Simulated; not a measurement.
**EuN (rocksalt): a single-point run**

The task is a single-point run on EuN (rocksalt). The structure is shown as the input types it.

Computed with an electronic-structure code (DFT PBE+U, scalar-relativistic, plane waves, PAW, unless a step's input says otherwise).

3 further runs of the same task are left out: 2 that didn't finish, 1 set aside as unsound or not needed. Runs told in other sessions of the task aren't counted.

## 1. The starting structure

It takes space group Fm-3m (No. 225, cubic). Conventional cell: a = 5.032 Å, b = 5.032 Å, c = 5.032 Å, α = 90.00°, β = 90.00°, γ = 90.00°. Eu (site symmetry m-3m) is surrounded by 6 N at 2.52 Å. Around N (site symmetry m-3m) lie 6 Eu at 2.52 Å.

As a file:

```cif
data_structure
_symmetry_space_group_name_H-M 'P 1'
_symmetry_Int_Tables_number 1
_cell_length_a 3.5578
_cell_length_b 3.5578
_cell_length_c 3.5578
_cell_angle_alpha 60.000
_cell_angle_beta 60.000
_cell_angle_gamma 60.000
_cell_volume 31.85
loop_
_atom_site_label
_atom_site_type_symbol
_atom_site_fract_x
_atom_site_fract_y
_atom_site_fract_z
_atom_site_occupancy
Eu1 Eu 0.50000 0.50000 0.50000 1
N1 N 0.00000 0.00000 0.00000 1
```

## 2. The calculation

File input.yaml:

```yaml
crystal:
  lattice:
    - [0.0, 2.5157744092, 2.5157744092]
    - [2.5157744092, 0.0, 2.5157744092]
    - [2.5157744092, 2.5157744092, 0.0]
  atoms:
    - { symbol: Eu, position: [0.5, 0.5, 0.5], spin: 6.0 }
    - { symbol: "N", position: [0.0, 0.0, 0.0] }
basis:
  ecutwfc: 420
  ecutrho_ratio: 4
kpoints:
  mp_grid: { grid: [1, 1, 1] }
hamiltonian:
  xc: pbe
  hubbard: { sites: [{ species: Eu, l: f, u_eff: 6.0 }] }
scf:
  occupations: { method: gaussian, width: 0.05 }
  max_iter: 80
output:
  forces: true
  stress: true
magnetization:
  spin_polarized: true
```

On the command line:

```bash
dft run input.yaml --threads 2 --pin off --max-ram 2662MiB --backend cpu --events-out ev --progress --plain --runs-dir out
```

**Question.** How will this run end, and is anything wrong with its input?

This run ends as converged, with warnings (given moment on shells, stability check not made, symmetry narrowed by open shell). It gives a pressure of 66 GPa, which is large; a structure far from rest gives such values too, whatever the setting.

Look at the input: kpoints.mp_grid.grid is [1, 1, 1]. The zone is sampled at a single point, which suits only large cells or molecules.

The test: set kpoints.mp_grid.grid to [10, 10, 10].

Cost: one of the runs behind this (2 atoms in its input, 2 SCF iterations), took 23 s on 2 threads of Arm Neoverse V1, with a peak memory of 0.64 GiB. The host was shared, so the time is rough. The program was a development build.
